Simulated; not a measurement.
# ThSb (zincblende): a single-point run

Wanted: a converged single-point run for ThSb (zincblende), and a check of what comes out. The structure is shown as the input types it.

Method: DFT PBE, scalar-relativistic, plane waves, PAW.

2 further runs of the same task are left out: 1 that didn't finish, 1 set aside as unsound or not needed.

## (1) The structure to begin with

Symmetry: F-43m, No. 216, cubic system. The conventional cell has a = 7.083 Å, b = 7.083 Å, c = 7.083 Å, α = 90.00°, β = 90.00°, γ = 90.00°. Th (site symmetry -43m) has 4 Sb at 3.07 Å as nearest neighbours. Sb (site symmetry -43m) is surrounded by 4 Th at 3.07 Å.

As a file:

```
CELL_PARAMETERS angstrom
0.00000 3.54156 3.54156
3.54156 0.00000 3.54156
3.54156 3.54156 0.00000
ATOMIC_POSITIONS crystal
Th 0.00000 0.00000 0.00000
Sb 0.25000 0.25000 0.25000
```

## (2) The run

input.yaml

```yaml
crystal:
  lattice:
    - [0.0, 3.5415623784, 3.5415623784]
    - [3.5415623784, 0.0, 3.5415623784]
    - [3.5415623784, 3.5415623784, 0.0]
  atoms:
    - { symbol: Th, position: [0.0, 0.0, 0.0] }
    - { symbol: Sb, position: [0.25, 0.25, 0.25] }
basis:
  ecutwfc: "50 eV"
  ecutrho_ratio: 4
kpoints:
  mp_grid: { grid: [8, 8, 8] }
hamiltonian:
  xc: pbe
scf:
  occupations: { method: gaussian, width: 0.05 }
  max_iter: 100
output:
  forces: true
  stress: true
```

The run is started by

```sh
> dft run input.yaml --threads 2 --pin off --max-ram 3072MiB --backend cpu --events-out ev --progress --plain --runs-dir out
```

Log (excerpt; [...] marks lines left out):

```text
Warning: basis.ecutwfc = 50 eV is below the records' recommended 420 eV, and the density's cutoff is lower with it unless basis.ecutrho_ratio is high enough to keep the records' density cutoff: compare with a run at a higher cutoff
Warning: basis.ecutrho_ratio = 4 (ecutrho = 200 eV) is below the records' recommended 1680 eV
Warning: RAYON_NUM_THREADS=2 ignored (pool sized by the plan → 2); use --threads N
[...]
Pseudopotentials: kind: paw
Pseudopotential: Th, paw, valence charge 12, recommended cutoff 420 eV (normal), Th.paw
Pseudopotential: Sb, paw, valence charge 15, recommended cutoff 420 eV (normal), Sb.paw
Functional definition: PBE
[...]
Crystal: 2 atoms, lattice volume = 88.841 Å³
Basis set: ecut = 50 eV, 65 PW (Γ), exchange–correlation on 24×24×24 points (8 copies of the dense FFT grid, shifted against one another)
Bands: 18, of which v1, the nominal top of the filled ones, is band 14 counted from 1 (13 counted from 0)
Symmetry: 24 space group operations
Space group: F-43m (ITA 216), of the structure as read, at distance tolerance 4.5e-5 Å
k-points: 29 of 512 (time reversal used)
[...]
SCF iter   1: F=—  HF=-19345.157119 eV  |F-HF|=—  |Δ(HF+E_count)|=         —  Δρ=8.94e-1  dr2=8.15e2  ethr=1.77e-3  ⟨swp⟩=3.1  Hψ=2336  notcnv=0
[...]
SCF iter   9: F=-19003.984335 eV  HF=-19003.984335 eV  |F-HF|=2.09e-9  |Δ(HF+E_count)|=   3.36e-8  Δρ=1.23e-6  dr2=1.97e-9  ethr=3.70e-10  ⟨swp⟩=7.8  Hψ=2553  notcnv=0
[...]
SCF converged after 9 iterations
Free energy (F): -19003.984335 eV
[...]
E sigma→0 (E₀):  -19003.983011 eV
Entropy (-TS):   -0.002649 eV (-1.324 meV/atom)
Fermi energy:    11.314522 eV
[...]
--- Forces (eV/Å), atoms counted from 1 ---
  atom   1  Th     0.00000000    -0.00000000     0.00000000
  atom   2  Sb     0.00000000    -0.00000000     0.00000000
[...]
--- Stress (GPa, compression-positive) ---
      -60.630673       0.000000       0.000000
       -0.000000     -60.630673       0.000000
       -0.000000       0.000000     -60.630673
  P = ⅓ Tr σ = -60.6307 GPa (-606.307 kbar)
```

Wall time 0.65 s (2 threads of Arm Neoverse V1, shared host); peak memory 0.26 GiB.

## (3) Checking the result

This run ends as converged, with warnings (cutoff below recommended). It gives a pressure of -61 GPa, which is large.

In the input, basis.ecutwfc is 50 eV. The basis cutoff is far too low: the plane waves can't represent the orbitals near the cores. The potentials' recommended cutoff is 420 eV.

Run again and compare: set basis.ecutwfc to 420.

## (4) Second run, to compare

Other changes include scf.max_iter, output requests.

Edit input.yaml of step 2 so:

```diff
@@ -9,3 +9,3 @@
 basis:
-  ecutwfc: "50 eV"
+  ecutwfc: 420
   ecutrho_ratio: 4
@@ -17,3 +17,2 @@
   occupations: { method: gaussian, width: 0.05 }
-  max_iter: 100
 output:
@@ -21 +20,2 @@
   stress: true
+  eigenvalues: true
```

The run is started by

```sh
> dft run input.yaml --threads 2 --pin off --max-ram 3072MiB --backend cpu --events-out ev --progress --plain --runs-dir out
```

Excerpt of the output:

```text
[...]
Basis set: ecut = 420 eV, 1807 PW (Γ), exchange–correlation on 72×72×72 points (8 copies of the dense FFT grid, shifted against one another)
[...]
k-points: 29 of 512 (time reversal used)
[...]
SCF iter   1: F=—  HF=-19718.282943 eV  |F-HF|=—  |Δ(HF+E_count)|=         —  Δρ=5.13e-3  dr2=4.42e-2  ethr=1.77e-3  ⟨swp⟩=5.2  Hψ=2415  notcnv=0
preconditioner: auto → LDOS  [insulator: Δε(μ)=0.062 eV  Ē_g=4.585 eV  σ=0.050 eV  W_gap=0.50  n_scr=14 (ndim 8)  ℏωp=11.8 eV  f_vac=0.012  D(μ)=1.70/eV (n_scr^D=14)  ε∞_Penn≈7.6  β→1.0]
SCF iter   2: F=—  HF=-19718.278105 eV  |F-HF|=—  |Δ(HF+E_count)|=   4.84e-3  Δρ=2.94e-3  dr2=1.29e-2  ethr=1.64e-4  ⟨swp⟩=3.0  Hψ=1347  notcnv=0  defer=8
[...]
SCF iter   6: F=—  HF=-19718.274255 eV  |F-HF|=—  |Δ(HF+E_count)|=   7.01e-7  Δρ=1.15e-5  dr2=1.06e-7  ethr=5.15e-9  ⟨swp⟩=2.0  Hψ=879  notcnv=0  defer=8
SCF iter   7: F=-19718.274255 eV  HF=-19718.274255 eV  |F-HF|=2.51e-9  |Δ(HF+E_count)|=   1.95e-8  Δρ=2.07e-6  dr2=4.27e-9  ethr=3.70e-10  ⟨swp⟩=7.0  Hψ=2298  notcnv=0
[...]
SCF converged after 7 iterations
Free energy (F): -19718.274255 eV
[...]
E sigma→0 (E₀):  -19718.273090 eV
[...]
Fermi energy:    8.404963 eV
[...]
  P = ⅓ Tr σ = -0.0001 GPa (-0.001 kbar)
[...]
```

Run time: 3 s. Hardware: 2 threads of Arm Neoverse V1, shared host; peak memory 0.4 GiB.

| run | ending | energy change | pressure (GPa) | gap (eV) | force (eV/Å) | cycles | time |
| --- | --- | --- | --- | --- | --- | --- | --- |
| first try | converged | +357.14 eV/atom | -60.6 | 0.00 | 0.00 | 9 | 0.65 s |
| second try | converged | 0 | 0.0 | 0.00 | 0.00 | 7 | 3 s |

## (5) Results

| quantity | value |
| --- | --- |
| first try | converged, 9 SCF cycles |
| fault in the input | cutoff far too low |
| second try | converged, 7 SCF cycles |
| energy (zero set by the potentials) | -19718.2743 eV |
| pressure | 0.00 GPa |
| gap on the mesh | none (metal on this mesh) |
| largest force | 0.000 eV/Å |

Both runs converge, but the first lies +357.14 eV/atom from the second; on mending, the pressure goes from -60.6 to 0.0 GPa. The second, on usual settings, is the one to trust of the two, though its own convergence isn't tested here.
